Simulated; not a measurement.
Computed with DFT PBE, scalar-relativistic, plane waves, PAW. Cutoff 420 eV, Γ-centred meshes of about 0.25 Å⁻¹ or finer for metals and 0.3 Å⁻¹ for insulators (2π included), Gaussian smearing. No spin polarisation.

Relaxed structures of Zn₅O₃, with energies over the first row. Coordination counts O atoms around Zn (those within 1.25 times the shortest such distance or 1.15 times the sum of covalent radii; a plus sign parts nearer from farther groups; the shortest distance is added where it exceeds 1.18 times the sum of covalent radii; a slash parts the counts of unlike sites).

```json
{"#": "1", "form": "I4/mmm", "sites": "Zn 4e, 2a, 4e; O 4e, 2b", "V (Å³/atom)": "11.8", "coordination": "Zn 1/5/6", "ΔE (meV/atom)": "0"}
{"#": "2", "form": "P-6m2", "sites": "Zn 2h, 1a, 2i; O 2g, 1c", "V (Å³/atom)": "15.8", "coordination": "Zn 3/3 from 3.4 Å", "ΔE (meV/atom)": "22"}
```

A further structure, relaxed alike:

```cif
data_structure
_symmetry_space_group_name_H-M 'P 1'
_symmetry_Int_Tables_number 1
_cell_length_a 3.2062
_cell_length_b 3.2062
_cell_length_c 12.1879
_cell_angle_alpha 90.000
_cell_angle_beta 90.000
_cell_angle_gamma 120.000
_cell_volume 108.51
loop_
_atom_site_label
_atom_site_type_symbol
_atom_site_fract_x
_atom_site_fract_y
_atom_site_fract_z
_atom_site_occupancy
Zn1 Zn 0.00000 0.00000 0.43373 1
Zn2 Zn 0.33333 0.66667 0.66195 1
Zn3 Zn 0.33333 0.66667 0.21140 1
Zn4 Zn 0.00000 0.00000 0.98939 1
Zn5 Zn 0.66667 0.33333 0.83591 1
O1 O 0.33333 0.66667 0.37263 1
O2 O 0.00000 0.00000 0.59502 1
O3 O 0.00000 0.00000 0.15097 1
```

Q: Place it among the others.

A: It is the lowest, 148 meV/atom below row 1, with space group P3m1 (No. 156) and 13.6 Å³/atom. Counting O atoms around Zn, this cell has Zn 1/3/4/3+3 from 3.5 Å and row 1 has Zn 1/5/6. Zn on its first site is surrounded by 4 O at 1.97–2.00 Å; Zn on its second site has 3 O at 2.02 Å and 3 Zn at 2.81 Å; Zn on its third site is surrounded by 4 O at 1.96–1.99 Å; around O on its first site lie 4 Zn at 1.96–2.00 Å; 4 more sites not described.

The k mesh leaves some 4 meV/atom of noise in the energy of each metallic cell. Weakly bound directions are ill-defined at this level, which has no dispersion term (P-6m2), and this can change margins and order among such cells. Trial moments fell under 0.15 μB along the way in P3m1, I4/mmm and P-6m2; another start might hold them. With atoms moved at random, the further cell came back. Row 1 and row 2 had no clear such test and can be saddle points. Some structure types and database cells were kept out of the candidates from the start, so a known form may be missing.

Wall time of the runs, where recorded: PBE single point (6 runs, 8 atoms), 36 to 79 s each on one thread; PBE cell relaxation (3 runs, 8 atoms), 3.1 to 8.1 min each on one thread; PBE phonon run, 12 min on 3 threads. They ran on Arm Neoverse V2. Launch command of the longest: `dft run input.yaml --threads 3 --pin off --max-ram 7680MiB --backend cpu --events-out ev --progress --plain --runs-dir out`. Each time covers all that its run computed. The hosts were shared with other jobs. The program was a development build.
